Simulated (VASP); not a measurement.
# BaZrO3 (Pm-3m) in VASP: band structure with PBEsol

Aim: the band structure of BaZrO3 with PBEsol.

All numbers are computed with VASP 6.6.1; they aren't measurements. Logs are shortened: lines on timing, memory, paths and dates and some standing lists are left out, and cuts for length are marked.

**1. The crystal as given**

Symmetry: Pm-3m, No. 221, cubic system. Conventional cell: a = 4.189 Å, b = 4.189 Å, c = 4.189 Å, α = 90.00°, β = 90.00°, γ = 90.00°. Around Ba (site symmetry m-3m) lie 12 O at 2.96 Å. Zr (site symmetry m-3m) has 6 O at 2.09 Å as nearest neighbours. O (site symmetry 4/mmm) is surrounded by 2 Zr at 2.09 Å.

The cell was built by a generator and needn't be a form met in nature.

**2. Band structure, PBEsol**

INCAR

```
SYSTEM = BaZrO3
PREC = Accurate
ENCUT = 520
EDIFF = 1E-7
ISMEAR = 0
SIGMA = 0.03
LREAL = .False.
LASPH = .True.
NELM = 80
ALGO = Fast
ISIF = 2
LWAVE = .False.
LCHARG = .False.
LMAXMIX = 4
GGA = PS
NBANDS = 28
ICORELEVEL = 1
```

KPOINTS

```
Automatic mesh
0
Gamma
  6 6 6
  0 0 0
```

POSCAR

```
BaZrO3                                  
1.0
    4.1893659055      0.0000000000      0.0000000000
    0.0000000000      4.1893659055      0.0000000000
    0.0000000000      0.0000000000      4.1893659055
  Ba              Zr              O             
     1     1     3
Direct
     0.5000000000000000    0.5000000000000000    0.5000000000000000
     0.0000000000000000    0.0000000000000000    0.0000000000000000
     0.5000000000000000    0.0000000000000000    0.0000000000000000
     0.0000000000000000    0.5000000000000000    0.0000000000000000
     0.0000000000000000    0.0000000000000000    0.5000000000000000
```

KPOINTS_OPT

```
explicit points
94
Reciprocal
 0.0000000000  0.0000000000  0.0000000000 1
 0.0000000000  0.0357142857  0.0000000000 1
 0.0000000000  0.0714285714  0.0000000000 1
 0.0000000000  0.1071428571  0.0000000000 1
 0.0000000000  0.1428571429  0.0000000000 1
 0.0000000000  0.1785714286  0.0000000000 1
 0.0000000000  0.2142857143  0.0000000000 1
 0.0000000000  0.2500000000  0.0000000000 1
 0.0000000000  0.2857142857  0.0000000000 1
 0.0000000000  0.3214285714  0.0000000000 1
 0.0000000000  0.3571428571  0.0000000000 1
 0.0000000000  0.3928571429  0.0000000000 1
 0.0000000000  0.4285714286  0.0000000000 1
 0.0000000000  0.4642857143  0.0000000000 1
 0.0000000000  0.5000000000  0.0000000000 1
 0.0000000000  0.5000000000  0.0000000000 1
 0.0357142857  0.5000000000  0.0000000000 1
 0.0714285714  0.5000000000  0.0000000000 1
 0.1071428571  0.5000000000  0.0000000000 1
 0.1428571429  0.5000000000  0.0000000000 1
 0.1785714286  0.5000000000  0.0000000000 1
 0.2142857143  0.5000000000  0.0000000000 1
 0.2500000000  0.5000000000  0.0000000000 1
 0.2857142857  0.5000000000  0.0000000000 1
 0.3214285714  0.5000000000  0.0000000000 1
 0.3571428571  0.5000000000  0.0000000000 1
 0.3928571429  0.5000000000  0.0000000000 1
 0.4285714286  0.5000000000  0.0000000000 1
 0.4642857143  0.5000000000  0.0000000000 1
 0.5000000000  0.5000000000  0.0000000000 1
 0.5000000000  0.5000000000  0.0000000000 1
 0.4642857143  0.4642857143  0.0000000000 1
 0.4285714286  0.4285714286  0.0000000000 1
 0.3928571429  0.3928571429  0.0000000000 1
 0.3571428571  0.3571428571  0.0000000000 1
 0.3214285714  0.3214285714  0.0000000000 1
 0.2857142857  0.2857142857  0.0000000000 1
 0.2500000000  0.2500000000  0.0000000000 1
 0.2142857143  0.2142857143  0.0000000000 1
 0.1785714286  0.1785714286  0.0000000000 1
 0.1428571429  0.1428571429  0.0000000000 1
 0.1071428571  0.1071428571  0.0000000000 1
 0.0714285714  0.0714285714  0.0000000000 1
 0.0357142857  0.0357142857  0.0000000000 1
 0.0000000000  0.0000000000  0.0000000000 1
 0.0000000000  0.0000000000  0.0000000000 1
 0.0357142857  0.0357142857  0.0357142857 1
 0.0714285714  0.0714285714  0.0714285714 1
 0.1071428571  0.1071428571  0.1071428571 1
 0.1428571429  0.1428571429  0.1428571429 1
 0.1785714286  0.1785714286  0.1785714286 1
 0.2142857143  0.2142857143  0.2142857143 1
 0.2500000000  0.2500000000  0.2500000000 1
 0.2857142857  0.2857142857  0.2857142857 1
 0.3214285714  0.3214285714  0.3214285714 1
 0.3571428571  0.3571428571  0.3571428571 1
 0.3928571429  0.3928571429  0.3928571429 1
 0.4285714286  0.4285714286  0.4285714286 1
 0.4642857143  0.4642857143  0.4642857143 1
 0.5000000000  0.5000000000  0.5000000000 1
 0.5000000000  0.5000000000  0.5000000000 1
 0.4642857143  0.5000000000  0.4642857143 1
 0.4285714286  0.5000000000  0.4285714286 1
 0.3928571429  0.5000000000  0.3928571429 1
 0.3571428571  0.5000000000  0.3571428571 1
 0.3214285714  0.5000000000  0.3214285714 1
 0.2857142857  0.5000000000  0.2857142857 1
 0.2500000000  0.5000000000  0.2500000000 1
 0.2142857143  0.5000000000  0.2142857143 1
 0.1785714286  0.5000000000  0.1785714286 1
 0.1428571429  0.5000000000  0.1428571429 1
 0.1071428571  0.5000000000  0.1071428571 1
 0.0714285714  0.5000000000  0.0714285714 1
 0.0357142857  0.5000000000  0.0357142857 1
 0.0000000000  0.5000000000  0.0000000000 1
 0.5000000000  0.5000000000  0.0000000000 1
 0.5000000000  0.5000000000  0.0357142857 1
 0.5000000000  0.5000000000  0.0714285714 1
 0.5000000000  0.5000000000  0.1071428571 1
 0.5000000000  0.5000000000  0.1428571429 1
 0.5000000000  0.5000000000  0.1785714286 1
 0.5000000000  0.5000000000  0.2142857143 1
 0.5000000000  0.5000000000  0.2500000000 1
 0.5000000000  0.5000000000  0.2857142857 1
 0.5000000000  0.5000000000  0.3214285714 1
 0.5000000000  0.5000000000  0.3571428571 1
 0.5000000000  0.5000000000  0.3928571429 1
 0.5000000000  0.5000000000  0.4285714286 1
 0.5000000000  0.5000000000  0.4642857143 1
 0.5000000000  0.5000000000  0.5000000000 1
 0.0000000000  0.0000000000  0.0000000000 1
 0.5000000000  0.5000000000  0.0000000000 1
 0.5000000000  0.5000000000  0.5000000000 1
 0.0000000000  0.5000000000  0.0000000000 1
```

Potentials or basis: VASP PAW PBE potentials, release 64 (Ba_sv, Zr_sv, O).

The run is started by

```bash
cat potpaw_PBE.64/Ba_sv/POTCAR potpaw_PBE.64/Zr_sv/POTCAR potpaw_PBE.64/O/POTCAR > POTCAR
mpirun -np 1 vasp_std > vasp.out
```

OUTCAR:

```text
SYSTEM = BaZrO3
   PREC = Accurate
   ENCUT = 520
   EDIFF = 1E-7
   ISMEAR = 0
   LREAL = .False.
   LASPH = .True.
   NELM = 80
   ISIF = 2
   GGA = PS

 ion  position               nearest neighbor table
   1  0.500  0.500  0.500-   3 2.96   4 2.96   5 2.96   3 2.96   4 2.96   3 2.96   5 2.96   3 2.96
                             4 2.96   5 2.96   4 2.96   5 2.96   2 3.63   2 3.63   2 3.63   2 3.63
   2  0.000  0.000  0.000-   3 2.09   4 2.09   5 2.09   5 2.09   4 2.09   3 2.09   1 3.63   1 3.63
                             1 3.63   1 3.63   1 3.63   1 3.63   1 3.63   1 3.63
   3  0.500  0.000  0.000-   2 2.09   2 2.09   1 2.96   1 2.96   1 2.96   1 2.96
   4  0.000  0.500  0.000-   2 2.09   2 2.09   1 2.96   1 2.96   1 2.96   1 2.96
   5  0.000  0.000  0.500-   2 2.09   2 2.09   1 2.96   1 2.96   1 2.96   1 2.96

  LATTYP: Found a simple cubic cell.
 ALAT       =     4.1893659055

  Lattice vectors:

 A1 = (   4.1893659055,   0.0000000000,   0.0000000000)
 A2 = (   0.0000000000,   4.1893659055,   0.0000000000)
 A3 = (   0.0000000000,   0.0000000000,   4.1893659055)

Analysis of symmetry for initial positions (statically):
=====================================================================
 Subroutine PRICEL returns:
 Original cell was already a primitive cell.

 Routine SETGRP: Setting up the symmetry group for a
 simple cubic supercell.

 Subroutine GETGRP returns: Found 48 space group operations
 (whereof 48 operations were pure point group operations)
 out of a pool of 48 trial point group operations.

The static configuration has the point symmetry O_h .

Analysis of symmetry for dynamics (positions and initial velocities):
=====================================================================
 Subroutine PRICEL returns:
 Original cell was already a primitive cell.

 Routine SETGRP: Setting up the symmetry group for a
 simple cubic supercell.

 Subroutine GETGRP returns: Found 48 space group operations
 (whereof 48 operations were pure point group operations)
 out of a pool of 48 trial point group operations.

The dynamic configuration has the point symmetry O_h .

 Subroutine INISYM returns: Found 48 space group operations
 (whereof 48 operations are pure point group operations),
 and found     1 'primitive' translations

----------------------------------------------------------------------------------------

                                     Primitive cell

  volume of cell :      73.5267

  direct lattice vectors                    reciprocal lattice vectors
[... 101 lines left out ...]
   EMIN   =  10.00;   EMAX   =-10.00  energy-range for DOS
   EFERMI =   0.00;   METHOD = LEGACY
   ISMEAR =     0;   SIGMA  =   0.03  broadening in eV -4-tet -1-fermi 0-gaus
   EFERMI_NEDOS =   21; number of points for ismear=-14 and -15
   IALGO  =     68    algorithm
   IMIX   =      4    mixing-type and parameters
     AMIX     =   0.40;   BMIX     =  1.00
     AMIX_MAG =   1.60;   BMIX_MAG =  1.00
  volume/ion in A,a.u.               =      14.71        99.24
  Fermi-wavevector in a.u.,A,eV,Ry     =   1.336431  2.525488 24.300655  1.786048
  Thomas-Fermi vector in A             =   2.465058
   LORBIT       =      0    0 simple, 1 ext, 2 COOP (PROOUT), +10 PAW based schemes
   GGA     = PS    functional components
   LHFCALC =     F    Hartree Fock is set to
   AEXX    =    0.0000 exact exchange contribution
   IVDW    =     0    specifies the selected vdW correction
   LEPSILON=     F    determine dielectric tensor
   LRPA    =     F    only Hartree local field effects (RPA)
 non-spin polarized calculation
 RMM-DIIS sequential band-by-band and
 Gauss-broadening in eV      SIGMA  =   0.03
  energy-cutoff  :      520.00
  volume of cell :       73.53
 maximum number of plane-waves:      2008
 NGX is ok and might be reduce to    32
   NGX = 15   NGY = 15   NGZ = 15

 number of electron      40.0000001 magnetization

 Free energy of the ion-electron system (eV)
  ---------------------------------------------------
  ext. energy  EPLUGINS =         0.00000000
  ---------------------------------------------------
  free energy    TOTEN  =       -43.62299704 eV

  energy without entropy =      -43.62299704  energy(sigma->0) =      -43.62299704

 the core state eigenenergies are
   1-  1s -37237.3042  2s  -5874.7938  2p  -5266.0016  3s  -1230.3085  3p  -1035.2422
       3d   -752.1980  4s   -231.4146  4p   -168.5180  4d    -77.2510
   2-  1s -17810.6349  2s  -2458.0696  2p  -2190.5572  3s   -393.3489  3p   -306.2329
       3d   -163.3487
   3-  1s   -500.2761
   4-  1s   -500.2761
   5-  1s   -500.2761

 E-fermi :   3.8782     XC(G=0): -11.0289

 val. band max:        3.6443861092   @ k =   0.5000   0.5000   0.5000
 cond. band min:       6.7539298473   @ k =   0.0000   0.0000   0.0000
 fundamental gap:      3.1095437381
 Fermi energy:         3.8781847696

 k-point     1 :       0.0000    0.0000    0.0000
  band No.  band energies     occupation
      1     -43.2222      2.00000
      2     -21.5918      2.00000
      3     -21.4341      2.00000
      4     -21.4341      2.00000
      5     -21.4341      2.00000
      6     -12.6475      2.00000
[... 609 lines left out ...]
     27      12.8191      0.00000
     28      13.0419      0.00000

------------------------ aborting loop because EDIFF is reached ----------------------------------------

  FORCE on cell =-STRESS in cart. coord.  units (eV):
  Direction    XX          YY          ZZ          XY          YZ          ZX
  --------------------------------------------------------------------------------------
  -------------------------------------------------------------------------------------
  Total        0.0610501      0.0610501      0.0610501     -0.0000000      0.0000000     -0.0000000
  in kB        1.3303072      1.3303072      1.3303072     -0.0000000      0.0000000     -0.0000000
  external PRESSURE =       1.3303072 kB  Pullay stress =       0.0000000 kB

 VOLUME and BASIS-vectors are now :
 -----------------------------------------------------------------------------
  energy-cutoff  :      520.00
  volume of cell :       73.53
      direct lattice vectors                 reciprocal lattice vectors
     4.189365905  0.000000000  0.000000000     0.238699608  0.000000000  0.000000000
     0.000000000  4.189365905  0.000000000     0.000000000  0.238699608  0.000000000
     0.000000000  0.000000000  4.189365905     0.000000000  0.000000000  0.238699608

 POSITION                                       TOTAL-FORCE (eV/Angst)
 -----------------------------------------------------------------------------------
      2.09468      2.09468      2.09468         0.000000      0.000000      0.000000
      0.00000      0.00000      0.00000         0.000000      0.000000      0.000000
      2.09468      0.00000      0.00000         0.000000      0.000000      0.000000
      0.00000      2.09468      0.00000         0.000000      0.000000      0.000000
      0.00000      0.00000      2.09468         0.000000      0.000000      0.000000
 -----------------------------------------------------------------------------------
    total drift:                                0.000000      0.000000     -0.000000

  FREE ENERGIE OF THE ION-ELECTRON SYSTEM (eV)
  ---------------------------------------------------
  free  energy   TOTEN  =       -43.6229970422 eV

  energy  without entropy=      -43.6229970422  energy(sigma->0) =      -43.62299704
```

It took 2.9 min on 1 thread of Intel Xeon Platinum 8488C (Sapphire Rapids), shared host; peak memory 0.23 GiB.

What came out:

- Free energy: -43.6230 eV
- Pressure: 0.1 GPa
- Band gap on the k mesh: 3.11 eV, indirect (least direct gap 3.33 eV)
- Band gap along the path: 3.11 eV, indirect (least direct gap 3.33 eV)

Levels at the corners of the path, in eV from the valence-band top:
```csv
point,band 17,band 18,band 19,band 20,band 21,band 22,band 23,band 24
Γ,-1.00,-0.22,-0.22,-0.22,3.11,3.11,3.11,4.54
X,-1.76,-1.72,-0.45,-0.45,3.57,5.69,5.69,6.37
X,-1.76,-1.72,-0.45,-0.45,3.57,5.69,5.69,6.37
M,-0.94,-0.94,-0.79,-0.08,5.66,5.66,6.43,6.46
M,-0.94,-0.94,-0.79,-0.08,5.66,5.66,6.43,6.46
Γ,-1.00,-0.22,-0.22,-0.22,3.11,3.11,3.11,4.54
Γ,-1.00,-0.22,-0.22,-0.22,3.11,3.11,3.11,4.54
R,-2.56,0.00,0.00,0.00,5.91,5.91,5.91,7.01
R,-2.56,0.00,0.00,0.00,5.91,5.91,5.91,7.01
X,-1.76,-1.72,-0.45,-0.45,3.57,5.69,5.69,6.37
M,-0.94,-0.94,-0.79,-0.08,5.66,5.66,6.43,6.46
R,-2.56,0.00,0.00,0.00,5.91,5.91,5.91,7.01
```

Core levels (eV, on the scale of the bands):
```tsv
atom	levels
1 Ba	1s -37237.3, 2s -5874.8, 2p -5266.0, 3s -1230.3, 3p -1035.2, 3d -752.2, 4s -231.4, 4p -168.5, 4d -77.3
2 Zr	1s -17810.6, 2s -2458.1, 2p -2190.6, 3s -393.3, 3p -306.2, 3d -163.3
3 O	1s -500.3
4 O	1s -500.3
5 O	1s -500.3
```

Caveat: the PAW data sets were made with another functional, which shifts forces and pressure a little; spin-orbit coupling is left out, which moves the levels of the heavy elements.
